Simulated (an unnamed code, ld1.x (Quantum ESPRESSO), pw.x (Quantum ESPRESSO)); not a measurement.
**zirconium (Zr): does the PAW potential hold in the solid?**

- Element: Zr (Z = 40)
- Generator: ld1.x (Quantum ESPRESSO) 7.5
- Type: PAW
- Functional: PBEsol
- Relativity: scalar-relativistic
- Frozen core: [Ar] 3d10
- Valence charge: 12
- Reference configuration: 4s2 4p6 4d2 5s2 5p0
- Partial waves: 4s (bound): rcut 1.85, rcutus 2.35 bohr; 5s (bound): rcut 1.85, rcutus 2.35 bohr; 4p (bound): rcut 1.90, rcutus 2.40 bohr; 5p (bound, empty): rcut 1.90, rcutus 2.40 bohr; 4d (bound): rcut 2.55, rcutus 2.95 bohr; 4d channel at 2.2 Ry: rcut 2.55, rcutus 2.95 bohr
- Local potential: all-electron potential smoothed inside 2.60 bohr (lloc = -1)
- Core correction: none
- Augmentation charge: PSQ, radius 1.95 bohr

Crystal test: bcc Zr in pw.x 7.5, no spin, 13³ k-points, Fermi–Dirac smearing 0.01 Ry, cutoffs 40/320 Ry. The reference is all-electron LAPW (unnamed code) with the same functional, mesh and smearing; V0 and B0 come from Birch–Murnaghan fits to the pressures at five volumes. Errors are pseudo minus all-electron; Δ is the rms difference of the E(V) curves that follow from these fits, minima aligned, over ±6 % about the mean V0. Mesh and smearing are coarse, so the numbers serve the comparison and aren't converged zero-temperature values; the lattice is a test structure that the element need not adopt.

All-electron: a0 = 3.529 Å (V0 = 21.97 Å³/atom), B0 = 92.2 GPa.

Problem. How far does the potential miss the all-electron equation of state?

Solution. mean pressure error (GPa): -0.63; a0 (Å): 3.520; a0 error (%): -0.23; B0 error (%): +1.0; Δ (meV/atom): 3.1. Atomic configuration tests: 1 of 7 tests not solved or not reliable.

| V (Å³/atom) | P all-electron (GPa) | P pseudo (GPa) |
| --- | --- | --- |
| 21.067 | 4.13 | 3.44 |
| 21.622 | 1.50 | 0.84 |
| 22.176 | -0.86 | -1.49 |
| 22.730 | -2.98 | -3.57 |
| 23.285 | -4.88 | -5.45 |

Problem. At the middle volume, how do free energy and pressure move when the wave cutoff is lowered (ecutrho held at 320 Ry)?

Solution.

```tsv
cutoff (Ry)	shift of F (meV/atom)	shift of P (GPa)
18	+304.1	-8.44
24	+25.6	-0.29
32	+8.2	-0.29
```

The run at the middle volume (84 k-points, 13 iterations) took about 26 s on one core of a shared host (Neoverse-V1, 32 threads, 247 GiB, load 26).
